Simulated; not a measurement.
The guess for Li2RuBr3 was made by a generator: species swapped into a database cell of Eu2H3Cl (P-3m1, No. 164), with Li on the Eu sites, Br on the H sites and Ru on the Cl sites. Lengths were set from tabulated atomic sizes, so they are only a guess.

```
Li Ru Br
1.0
     4.31718    0.00000    0.00000
    -2.15859    3.73878    0.00000
     0.00000    0.00000    7.23318
Li Ru Br
2 1 3
Direct
  0.66667 0.33333 0.70070
  0.33333 0.66667 0.29930
  0.00000 0.00000 0.00000
  0.66667 0.33333 0.34622
  0.33333 0.66667 0.65378
  0.00000 0.00000 0.50000
```

Level of theory: DFT PBE, scalar-relativistic, plane waves, PAW. Cutoff 420 eV, Gaussian smearing, Γ-centred meshes. Cell and atoms relax first on a coarse mesh, the cell is then made exact in the group found at 0.06 to 0.08 Å, and last on a converged mesh; the steps can't lower the symmetry of their start. Collinear spin, starting moments Ru 1.0 μB.

A guess keeps its type if space group and coordination stay and the shape of the cell changes little (axis ratios within about 15 %, angles within 6°); the volume may change.

Q: Will the relaxed cell still be of the starting type?

A: It doesn't keep its type. The symmetry stays P-3m1 (No. 164). The volume per atom grows by 7.7 %, from 19.5 to 21.0 Å³. The shortest distance goes from 2.52 Å (Li–Br) to 2.72 Å (Li–Br). The ratio c/a of the conventional cell changes by a factor of 1.56. Counting neighbours within 15 % of an atom's shortest distance, the start has Br 7/12, Li 7, Ru 14 and the end Br 6, Li 6, Ru 6. In detail, at the end Li is surrounded by 6 Br at 2.72–2.74 Å; Ru is surrounded by 6 Br at 2.82 Å; Br on a site of symmetry 3m is surrounded by 3 Li at 2.74 Å and 3 Ru at 2.82 Å; 1 more site not described.

```cif
data_structure
_symmetry_space_group_name_H-M 'P-3m1'
_symmetry_Int_Tables_number 164
_cell_length_a 3.8145
_cell_length_b 3.8145
_cell_length_c 9.9773
_cell_angle_alpha 90.000
_cell_angle_beta 90.000
_cell_angle_gamma 120.000
_cell_volume 125.73
loop_
_atom_site_label
_atom_site_type_symbol
_atom_site_symmetry_multiplicity
_atom_site_Wyckoff_symbol
_atom_site_fract_x
_atom_site_fract_y
_atom_site_fract_z
_atom_site_occupancy
Li1 Li 2 d 0.66667 0.33333 0.66022 1
Ru1 Ru 1 a 0.00000 0.00000 0.00000 1
Br1 Br 2 d 0.66667 0.33333 0.17663 1
Br2 Br 1 b 0.00000 0.00000 0.50000 1
```

The last run used collinear spin, a 12×12×4 mesh (in the run's order of axes) for its 6-atom cell and Gaussian smearing of 0.10 eV. The magnetic state reached may not be the lowest. A structure relaxed within its symmetry needn't be a true minimum.

In counts of neighbours, a slash parts the counts of unlike sites.

Run times: of two of the runs behind this (PBE cell relaxation; inputs of 6 atoms), the shorter needed 21 s of wall time and the longer 45 s, on one thread of AMD EPYC 9R45 (Zen 5). Launch command: `dft run input.yaml --threads 1 --pin off --max-ram 2560MiB --backend cpu --events-out ev --progress --plain --runs-dir out`. The hosts were shared with other jobs. The program was a development build.
